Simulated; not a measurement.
Relaxing an invented Cd₃SnO structure

These are results of an electronic-structure code, DFT PBE, scalar-relativistic, plane waves, PAW, not measurements. Cutoff 420 eV, Gaussian smearing, Γ-centred meshes. Cell and atoms relax first on a coarse mesh, the cell is then made exact in the group found at 0.06 to 0.08 Å, and last on a converged mesh; the steps can't lower the symmetry of their start. No spin polarisation.

The guess for Cd₃SnO was made by a generator: random cell by space group and Wyckoff sites (P3m1, No. 156). Lengths were set from tabulated atomic sizes, so they are only a guess.

```
Cd Sn O
1.0
     4.09453    0.00000    0.00000
    -2.04727    3.54597    0.00000
     0.00000    0.00000    7.22575
Cd Sn O
3 1 1
Direct
  0.00000 0.00000 0.81648
  0.33333 0.66667 0.29901
  0.33333 0.66667 0.61212
  0.33333 0.66667 0.92790
  0.00000 0.00000 0.30339
```

Energies over the elements count from the elements' standard structures at the same level (O₂ as a molecule), with no fitted energy shifts. The references include grey tin.

**Question.** Where does the relaxation end?

**Answer.** The symmetry stays P3m1 (No. 156). The volume per atom shrinks by 0.9 %, from 21.0 to 20.8 Å³. The shortest distance goes from 2.26 Å (Cd–Cd) to 2.41 Å (Cd–O). The ratio c/a of the conventional cell changes by a factor of 1.88. Conventional cell: a = 3.310 Å, c = 10.960 Å. Around Cd on its first site lie 3 Cd at 3.08 Å, 3 Sn at 3.28 Å and 6 Cd at 3.31 Å; Cd on its second site is surrounded by 3 O at 2.42 Å, 1 Sn at 2.92 Å and 1 Cd at 2.96 Å; around Cd on its third site lie 3 O at 2.41 Å and 4 Cd at 2.96–3.08 Å; Sn is surrounded by 1 Cd at 2.92 Å, 3 Cd at 3.28 Å and 6 Sn at 3.31 Å; O is surrounded by 6 Cd at 2.41–2.42 Å.

```yaml
crystal:
  lattice:
    - [3.30952, 0.00000, 0.00000]
    - [-1.65476, 2.86612, 0.00000]
    - [0.00000, 0.00000, 10.96040]
  atoms:
    - { symbol: Cd, position: [0.00000, 0.00000, 0.75633] }
    - { symbol: Cd, position: [0.33333, 0.66667, 0.26566] }
    - { symbol: Cd, position: [0.33333, 0.66667, 0.53574] }
    - { symbol: Sn, position: [0.33333, 0.66667, 0.99936] }
    - { symbol: O, position: [0.00000, 0.00000, 0.40181] }
```

**Question.** How does it come out in energy, and is it a metal?

**Answer.** The energy over the elements is −0.27 eV/atom and the gap on the 12×12×4 mesh of the 5-atom cell is 0 eV (a metal).

The last run used Gaussian smearing of 0.10 eV. A structure relaxed within its symmetry needn't be a true minimum. Another cell of the same search, in P4mm, lies 41 meV/atom lower, so this cell isn't the stable form at this level.

Cost: 4 of the runs behind this (PBE cell relaxation; inputs of 5 atoms) took 56 s to 3.3 min of wall time each, on one thread of Intel Xeon Platinum 8259CL (Skylake/Cascade Lake). Launch command: `dft run input.yaml --threads 1 --pin off --max-ram 2560MiB --backend cpu --events-out ev --progress --plain --runs-dir out`. The hosts were shared, so the times are rough. The program was a development build.
